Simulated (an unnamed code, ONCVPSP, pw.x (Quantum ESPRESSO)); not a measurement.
**pw.x on fcc Al: one setting changed**

Potential: optimised norm-conserving Vanderbilt (ONCV), ONCVPSP 4.0.1, PBE; core [Ne], reference 3s2 3p1; waves: 3s: rc 2.30 bohr, ncon 3, nbas 6, qcut 2.4 1/bohr, 2 projectors, debl 0.6 Ha; 3p: rc 2.50 bohr, ncon 4, nbas 7, qcut 3.2 1/bohr, 2 projectors, debl 3.2 Ha; d scattering state at 0.28 Ha: rc 2.60 bohr, ncon 4, nbas 8, qcut 4.3 1/bohr, 2 projectors, debl 0.5 Ha; local part: polynomial inside 1.56 bohr (lpopt 5, dvloc0 -1 Ha); core correction: none.

The reference run (k-mesh 14³, cutoffs 45/180 Ry, Fermi–Dirac 0.01 Ry, mixing_beta 0.4, conv_thr 1e-9, no spin) gives 0.39 GPa at 16.527 Å³/atom, where all-electron LAPW gives -0.17 GPa. This run, with its own iteration cap, changes occupations to fixed, a wrong or extreme entry chosen on purpose.

```
&control
  calculation='scf', prefix='x', pseudo_dir='./', outdir='./tmp', tstress=.true., disk_io='none'
/
&system
  ibrav=0, nat=1, ntyp=1, ecutwfc=45, ecutrho=180, nbnd=8,
  occupations='fixed'
/
&electrons
  conv_thr=1e-09, mixing_beta=0.4, electron_maxstep=70
/
ATOMIC_SPECIES
Al 1.0 Al.UPF
CELL_PARAMETERS angstrom
  0.00000000 2.02172157 2.02172157
  2.02172157 0.00000000 2.02172157
  2.02172157 2.02172157 0.00000000
ATOMIC_POSITIONS crystal
Al 0.0000 0.0000 0.0000
K_POINTS automatic
14 14 14 0 0 0
```

```bash
pw.x < Al.scf.in > Al.scf.out
```

Task: How does the run end?

Result: It stops with "electrons: charge is wrong: smearing is needed".

```
Message from routine setup:
     the system is metallic, specify occupations
     Message from routine setup:
     using ibrav=0 with symmetry is DISCOURAGED, use correct ibrav instead
     lattice parameter (alat)  =       5.4030  a.u.
     unit-cell volume          =     111.5297 (a.u.)^3
     number of electrons       =         3.00
     number of Kohn-Sham states=            8
     kinetic-energy cutoff     =      45.0000  Ry
     charge density cutoff     =     180.0000  Ry
     scf convergence threshold =      1.0E-09
     Exchange-correlation= PBE
     number of k points=   104
     iteration #  1     ecut=    45.00 Ry     beta= 0.40
     Error in routine electrons (1):
     charge is wrong: smearing is needed
```

The run took about 3.4 s on one core of a shared host (Intel(R) Xeon(R) Processor @ 2.60GHz, 24 threads, 31 GiB, load 8).

The version of Quantum ESPRESSO was 7.5.
